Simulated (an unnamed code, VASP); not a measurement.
## Cr in VASP and in the unnamed code

The input INCAR:

```
SYSTEM = Cr
PREC = Accurate
ENCUT = 520
EDIFF = 1E-6
ISMEAR = -1
SIGMA = 0.1
LREAL = .FALSE.
LASPH = .TRUE.
NELM = 100
ALGO = Normal
ISIF = 2
LWAVE = .FALSE.
LCHARG = .FALSE.
GGA = RP
NBANDS = 19
```

The input KPOINTS:

```
regular mesh
0
G
  12 12 12
  0 0 0
```

Contents of POSCAR:

```
Cr
1.0
    0.0000000000      2.6441119456      2.6441119456
    2.6441119456      0.0000000000      2.6441119456
    2.6441119456      2.6441119456      0.0000000000
Cr
2
Direct
    0.1250000000      0.1250000000      0.1250000000
    0.8750000000      0.8750000000      0.8750000000
```

Input for the unnamed code:

```yaml
crystal:
  lattice:
    - [0.0, 2.6441119456, 2.6441119456]
    - [2.6441119456, 0.0, 2.6441119456]
    - [2.6441119456, 2.6441119456, 0.0]
  atoms:
    - { symbol: Cr, position: [0.125, 0.125, 0.125] }
    - { symbol: Cr, position: [0.875, 0.875, 0.875] }
hamiltonian:
  xc: rpbe
  pseudopotentials:
    kind: paw
    paw:
      Cr: "pseudopotentials/Cr.paw"
basis:
  ecutwfc: 420
  fft_grid_basis: typed
kpoints:
  mp_grid: { grid: [12, 12, 12], shift: [0, 0, 0] }
magnetization:
  spin_polarized: false
scf:
  occupations: { method: fermi_dirac, width: 0.1 }
  lower_state_search: "off"
output:
  stress: true
```

Alike in both runs: task single point; functional RPBE; k mesh 12 × 12 × 12; occupations fermi-dirac, width 0.1 eV; no spin polarisation.

```csv
,VASP,unnamed code
version,VASP 6.6.1,unnamed code
potentials or method,"VASP PAW PBE potentials, release 64 (Cr_pv)","plane waves (420 eV) with PAW, scalar-relativistic"
plane-wave cutoff (eV),520,420
valence electrons in the cell,24,28
```

|  | VASP | unnamed code | unnamed code less VASP |
| --- | --- | --- | --- |
| pressure (GPa) | -6.2 | -6.2 | -0.02 |

The two sets of potentials don't hold the same shells in valence.

Caveats: the PAW data sets were made with another functional, which shifts forces and pressure a little (VASP); the run has no spin polarisation. Spin polarisation is off, so any magnetic state and its effect on volume and gap are missing.
